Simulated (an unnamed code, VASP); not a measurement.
# Two plane-wave programs on TePt

```
Pt Te
1.0
     0.00000    3.03560    3.03560
     3.03560    0.00000    3.03560
     3.03560    3.03560    0.00000
Pt Te
1 1
Direct
  0.00000 0.00000 0.00000
  0.25000 0.25000 0.25000
```

Change from the starting cell: volume scaled by 1.02, PAW files.

Alike in both runs: task electric field gradients; functional PBE; k mesh 9 × 9 × 9; occupations fermi-dirac, width 0.05 eV; no spin polarisation.

```csv
,VASP,unnamed code
version,VASP 6.6.1,unnamed code
potentials or method,"VASP PAW PBE potentials, release 64 (Pt, Te)","PAW with the unnamed code's default frozen-core files, scalar-relativistic"
plane-wave cutoff (eV),520,420
valence electrons in the cell,16,34
```

```tsv
	VASP	unnamed code	unnamed code less VASP
pressure (GPa)	-1.8	-1.6	+0.22
Vzz of the field gradient on the site that differs most (V/Å²)	0.0	0.0	0.00
```

The two sets of potentials don't hold the same shells in valence. The unnamed code warned: «gradients_without_spin_orbit».

The runs have no spin-orbit coupling, so splittings on Pt, Te are missing.
